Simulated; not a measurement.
## Ordered cells of (Al,Ga)N on the rocksalt lattice

Small ordered supercells, each relaxed with r2SCAN; x is the share of Ga. They stand for particular orderings, not for the random alloy. All cells are spin-unpolarised, without nuclear motion, and some may be hypothetical.

- AlGaN₂ (R-3m, 4 atoms): it is trigonal, R-3m (No. 166); conventional cell a = 2.921 Å, c = 14.312 Å, 8.81 Å³ an atom. Al is surrounded by 6 N at 2.04 Å; Ga is surrounded by 6 N at 2.09 Å; N is surrounded by 3 Al at 2.04 Å and 3 Ga at 2.09 Å.
- AlGaN₂ (P4/mmm, 4 atoms): it is tetragonal, P4/mmm (No. 123); conventional cell a = 2.923 Å, c = 4.137 Å, 8.83 Å³ an atom. Al is surrounded by 6 N at 2.07 Å; N is surrounded by 4 Ga at 2.07 Å and 2 Al at 2.07 Å; Ga is surrounded by 6 N at 2.07 Å; N is surrounded by 4 Al at 2.07 Å and 2 Ga at 2.07 Å.
- AlGaN₂ (I4_1/amd, 8 atoms): the symmetry is I4_1/amd (No. 141, tetragonal); conventional cell a = 4.129 Å, c = 8.281 Å, 8.82 Å³ an atom. Al is surrounded by 6 N at 2.02–2.07 Å; N is surrounded by 3 Al at 2.02–2.07 Å and 3 Ga at 2.07–2.12 Å; Ga is surrounded by 6 N at 2.07–2.12 Å.
- AlGa₂N₃ (I4/mmm, 6 atoms): the symmetry is I4/mmm (No. 139, tetragonal); conventional cell a = 2.941 Å, c = 12.506 Å, 9.01 Å³ an atom. Al is surrounded by 6 N at 2.05–2.08 Å; N is surrounded by 1 Al at 2.05 Å and 5 Ga at 2.08–2.13 Å; Ga is surrounded by 6 N at 2.07–2.13 Å; N is surrounded by 2 Ga at 2.07 Å and 4 Al at 2.08 Å.

d is direct, i indirect.
```tsv
cell	x	volume (Å³/atom)	gap, PBE (eV)	gap, r2SCAN (eV)	gap, HSE06 (eV)
AlGaN2 (R-3m, 4 atoms)	0.500	8.81	2.42 i ((0.300, 0.400, 0.400) → F)	3.06 i ((0.294, 0.383, 0.383) → F)	3.78 i ((0.294, 0.383, 0.383) → F)
AlGaN2 (P4/mmm, 4 atoms)	0.500	8.83	1.18 i (R → M)	1.75 i (R → M)	2.55 i (R → M)
AlGaN2 (I4_1/amd, 8 atoms)	0.500	8.82	–	2.73 i ((-0.159, -0.159, -0.367) → Γ)	3.47 i ((-0.159, -0.159, -0.367) → Γ)
AlGa2N3 (I4/mmm, 6 atoms)	0.667	9.01	1.40 i (G–M (0.65) → X)	1.95 i ((0.323, -0.328, -0.497) → X)	2.67 i ((0.323, -0.328, -0.497) → X)
```

The runs are scalar-relativistic, without spin-orbit coupling.

Where an edge lies off the special points, it is a point of the mesh or the k point where a search put PBE's edge or least direct gap, reused for the other functionals, whose own edges may lie a little apart.

Coordinates of k points refer to the reciprocal vectors of the primitive cell of the runs.

The meshes of the hybrids are coarse, so their gaps aren't converged to the digits shown.

Wall times with 4 to 8 atoms in the input: PBE band structure (4 runs), 1.3 to 6.7 s each on 2 threads; r2SCAN single point (4 runs), 2.4 to 11 s each on 2 threads; r2SCAN relaxation (4 runs), 9.9 to 35 s each on 2 threads; PBE relaxation (4 runs), 7.8 to 51 s each on 2 threads; HSE06 single point (4 runs), 60 s to 2.9 min each on 2 threads, plus one NVIDIA H100 GPU for 2 of the runs. They ran on 2 threads of various AMD EPYC processors, plus one NVIDIA H100 GPU for 2 of the runs. This isn't a like-for-like benchmark. The hosts were shared, and the program was a development build.
